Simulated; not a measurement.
A free-standing GeS-type puckered monolayer of SnO (it has left that coordination) at its r2SCAN geometry, run at 4 levels of theory. Note: simulated data, non-magnetic, for a generated structure that need not be the stable one.

The LDA input:
```yaml
crystal:
  lattice:
    - [3.7870113391, 0.0, 0.0]
    - [0.0, 3.7588302967, 0.0]
    - [0.0, 0.0, 27.7045215992]
  atoms:
    - { symbol: Sn, position: [0.3, 0.0, 0.3851753447] }
    - { symbol: O, position: [0.3, 0.5, 0.3426403352] }
    - { symbol: Sn, position: [0.8, 0.5, 0.3006332852] }
    - { symbol: O, position: [-0.2, 0.0, 0.3431682947] }
  periodic: [true, true, false]
kpoints:
  mp_grid: { grid: [8, 8, 1] }
  band_path:
    path:
      - [0.0, 0.0, 0.0]
      - [0.5, 0.0, 0.0]
      - [0.5, 0.5, 0.0]
      - [0.0, 0.5, 0.0]
      - [0.166667, 0.21875, 0.0]
      - [0.380208, 0.385417, 0.0]
    npoints: 1
hamiltonian:
  xc: lda
scf:
  occupations: { method: fixed }
  n_extra_bands: 5
output:
  forces: true
  stress: true
  eigenvalues: true
```

Main results, then, where recorded, the levels near the gap in eV from the Fermi energy (columns number the bands from 0), one row a point of the path (Γ, X, S, Y, (1/6, 0.219, 0), (0.380, 0.385, 0)):
```
Crystal: 4 atoms, lattice volume = 394.366 Å³
Symmetry: 8 space group operations
Space group: Pmmn (ITA 59)
```
```
Basis set: ecut = 420 eV, 7673 PW (Γ)
k-points: 25 of 64
SCF 1 converged in 9 iterations: F = -12869.374583 eV  dr2 = 6.89e-9
Free energy (F): -12869.374583 eV
Fermi energy:    -5.705860 eV
--- Forces (eV/Å), atoms counted from 1 ---
  atom   1  Sn      0.00000      0.00000    -0.29373
  atom   2  O       0.00000      0.00000    -0.00016
  atom   3  Sn      0.00000      0.00000      0.29373
  atom   4  O       0.00000      0.00000      0.00016
--- 2D stress c σ (N/m, compression-positive) ---
       -1.249511       0.000000       0.000000
        0.000000      -1.249873       0.000000
        0.000000       0.000000       0.000000
  P = ½ c Tr σ = -1.2497 N/m
```
```tsv
band_15	band_16	band_17	band_18	band_19	band_20	band_21	band_22
-3.713	-2.191	-1.773	-1.768	-0.066	3.066	3.195	5.505
-3.894	-3.465	-3.465	-0.550	-0.550	3.148	3.148	5.916
-4.092	-1.095	-1.095	-0.656	-0.656	3.126	3.126	5.273
-3.933	-3.494	-3.494	-0.524	-0.524	3.130	3.130	5.944
-3.886	-2.974	-1.864	-1.499	0.002	3.869	4.320	4.587
-3.899	-1.761	-1.169	-0.918	-0.375	2.973	3.637	5.007
```

LDA gives an indirect gap of 2.97 eV, from k = (1/6, 0.219, 0) to k = (3/8, 3/8, 0); the least direct gap is 3.13 eV at Γ.

Question: Another run on the same cell gave
```
Basis set: ecut = 420 eV, 7673 PW (Γ)
k-points: 25 of 64
SCF 1 converged in 8 iterations: F = -13187.482695 eV  dr2 = 6.85e-8
Free energy (F): -13187.482695 eV
Fermi energy:    -5.485896 eV
--- Forces (eV/Å), atoms counted from 1 ---
  atom   1  Sn      0.00000      0.00000      0.53993
  atom   2  O       0.00000      0.00000    -0.00811
  atom   3  Sn      0.00000      0.00000    -0.53993
  atom   4  O       0.00000      0.00000      0.00811
--- 2D stress c σ (N/m, compression-positive) ---
        2.325565       0.000000       0.000000
        0.000000       2.321611       0.000000
        0.000000       0.000000       0.000000
  P = ½ c Tr σ = 2.3236 N/m
```
```tsv
band_30	band_31	band_32	band_33	band_34	band_35	band_36	band_37	band_38	band_39	band_40	band_41	band_42	band_43	band_44	band_45
-3.657	-3.657	-2.205	-2.205	-1.822	-1.822	-1.744	-1.744	-0.070	-0.070	3.235	3.235	3.274	3.274	5.269	5.269
-3.874	-3.874	-3.452	-3.452	-3.452	-3.452	-0.538	-0.538	-0.538	-0.538	3.229	3.229	3.229	3.229	5.977	5.977
-4.068	-4.068	-1.117	-1.117	-1.117	-1.117	-0.605	-0.605	-0.605	-0.605	3.173	3.173	3.173	3.173	5.317	5.317
-3.913	-3.913	-3.479	-3.479	-3.479	-3.479	-0.511	-0.511	-0.511	-0.511	3.210	3.210	3.210	3.210	6.004	6.004
-3.875	-3.875	-2.970	-2.970	-1.844	-1.844	-1.511	-1.511	0.002	0.002	3.978	3.978	4.461	4.461	4.592	4.592
-3.877	-3.877	-1.776	-1.776	-1.190	-1.190	-0.877	-0.877	-0.343	-0.343	3.068	3.068	3.678	3.678	5.084	5.084
```
Which level of theory and mesh gave it?

Answer: It is PBE+SOC, on 8×8×1; the blocks that differ from the first input, but for the band path:
```yaml
hamiltonian:
  xc: pbe
scf:
  occupations: { method: fixed }
  n_extra_bands: 10
magnetization:
  noncollinear: true
  spin_orbit: true
```
With PBE+SOC the valence top lies at k = (1/6, 0.219, 0) and the conduction bottom at k = (0.380, 0.385, 0), 3.07 eV higher; the smallest vertical gap, at Γ, is 3.31 eV. With the atoms held, the mean in-plane stress is +2.32 N/m (compression positive).

r2SCAN. Against the first input these blocks differ (the band path and keys that only write files left aside):
```yaml
hamiltonian:
  xc: r2scan
```

```
Basis set: ecut = 500 eV, 9981 PW (Γ)
k-points: 25 of 64
SCF 1 converged in 8 iterations: F = -13214.495262 eV  dr2 = 2.40e-9
Free energy (F): -13214.495262 eV
Fermi energy:    -5.794287 eV
--- Forces (eV/Å), atoms counted from 1 ---
  atom   1  Sn      0.00000      0.00000    -0.00261
  atom   2  O       0.00000      0.00000    -0.00002
  atom   3  Sn      0.00000      0.00000      0.00261
  atom   4  O       0.00000      0.00000      0.00002
--- 2D stress c σ (N/m, compression-positive) ---
       -0.004125       0.000000       0.000000
        0.000000       0.000085       0.000000
        0.000000       0.000000       0.000000
  P = ½ c Tr σ = -0.0020 N/m
```
```tsv
band_15	band_16	band_17	band_18	band_19	band_20	band_21	band_22
-3.664	-2.350	-1.925	-1.919	-0.073	3.790	3.815	5.967
-4.019	-3.615	-3.615	-0.548	-0.548	3.548	3.548	6.655
-4.214	-1.249	-1.249	-0.580	-0.580	3.585	3.585	5.775
-4.058	-3.642	-3.642	-0.520	-0.520	3.529	3.529	6.684
-4.039	-3.108	-1.910	-1.641	0.002	4.380	4.996	5.227
-4.021	-1.906	-1.324	-0.864	-0.327	3.442	4.096	5.515
```

With r2SCAN the valence top lies at k = (1/6, 0.219, 0) and the conduction bottom at k = (3/8, 3/8, 0), 3.44 eV higher; the smallest vertical gap, at k = (1/4, 3/8, 0), is 3.71 eV. The mean stress is close to zero (0.00 N/m).

Question: Another run on the same cell gave
```
Basis set: ecut = 420 eV, 7673 PW (Γ)
k-points: 9 of 16
SCF 1 stopped early in 6 iterations: F = -13187.485923 eV  dr2 = 9.79e-5
SCF 2 stopped early in 5 iterations: F = -13186.719720 eV  dr2 = 8.39e-6
hybrid outer 1: dexx = +1.689e-2 eV, tail = 1.32e-4 eV
SCF 3 converged in 4 iterations: F = -13186.719114 eV  dr2 = 3.56e-8
hybrid outer 2: dexx = +1.701e-6 eV, tail = 1.22e-7 eV, Δε = 6.19e-3 eV
Free energy (F): -13186.719114 eV
Fermi energy:    -6.121221 eV
```
```tsv
band_30	band_31	band_32	band_33	band_34	band_35	band_36	band_37	band_38	band_39	band_40	band_41	band_42	band_43	band_44	band_45
-3.781	-3.781	-2.691	-2.691	-2.310	-2.310	-2.224	-2.224	-0.089	-0.089	4.190	4.190	4.324	4.324	6.026	6.026
-4.433	-4.433	-4.064	-4.064	-4.064	-4.064	-0.556	-0.556	-0.556	-0.556	4.078	4.078	4.078	4.078	7.110	7.110
-4.652	-4.652	-1.548	-1.548	-1.548	-1.548	-0.527	-0.527	-0.527	-0.527	4.119	4.119	4.119	4.119	6.350	6.350
-4.474	-4.474	-4.095	-4.095	-4.095	-4.095	-0.524	-0.524	-0.524	-0.524	4.059	4.059	4.059	4.059	7.139	7.139
-4.501	-4.501	-3.492	-3.492	-2.103	-2.103	-1.881	-1.881	0.011	0.011	4.956	4.956	5.460	5.460	5.573	5.573
-4.450	-4.450	-2.239	-2.239	-1.627	-1.627	-0.838	-0.838	-0.286	-0.286	3.988	3.988	4.638	4.638	6.064	6.064
```
Which level of theory and mesh gave it?

Answer: It is HSE06+SOC, judged by the exchange loop and the size of the gap (a near hybrid could fit too), on 4×4×1; the blocks that differ from the first input, but for the band path:
```yaml
kpoints:
  mp_grid: { grid: [4, 4, 1] }
hamiltonian:
  xc: hse06
scf:
  occupations: { method: fixed }
  n_extra_bands: 10
magnetization:
  noncollinear: true
  spin_orbit: true
output:
  eigenvalues: true
```
The HSE06+SOC gap is indirect, 3.98 eV (k = (1/6, 0.219, 0) to k = (0.380, 0.385, 0)), below the direct gap of 4.27 eV at k = (0.380, 0.385, 0).

Small level splittings and stresses of the hybrids carry the error of their coarser meshes.

Totals of different functionals, or with and without spin-orbit coupling, can't be compared.

Only the levels marked +SOC include spin-orbit coupling.

The meshes of the hybrids are coarse, so their gaps aren't converged to the digits shown.

Cost: 7 timed runs behind this (inputs of 4 atoms) took 7.7 s to 2.4 min of wall time each (median 47 s), on 2 threads of AMD EPYC 7R13 (Zen 3), plus one NVIDIA H100 GPU for 4 of the runs. Of these: LDA single point, 7.7 s on 2 threads; PBE band structure, 9.6 s on 2 threads; r2SCAN single point, 18 s on 2 threads; r2SCAN relaxation, 86 s on one NVIDIA H100 GPU, with 2 threads; PBE relaxation, 2.4 min on one NVIDIA H100 GPU, with 2 threads. Each time covers all that its run computed. The hosts were shared, so the times are rough. The program was a development build.
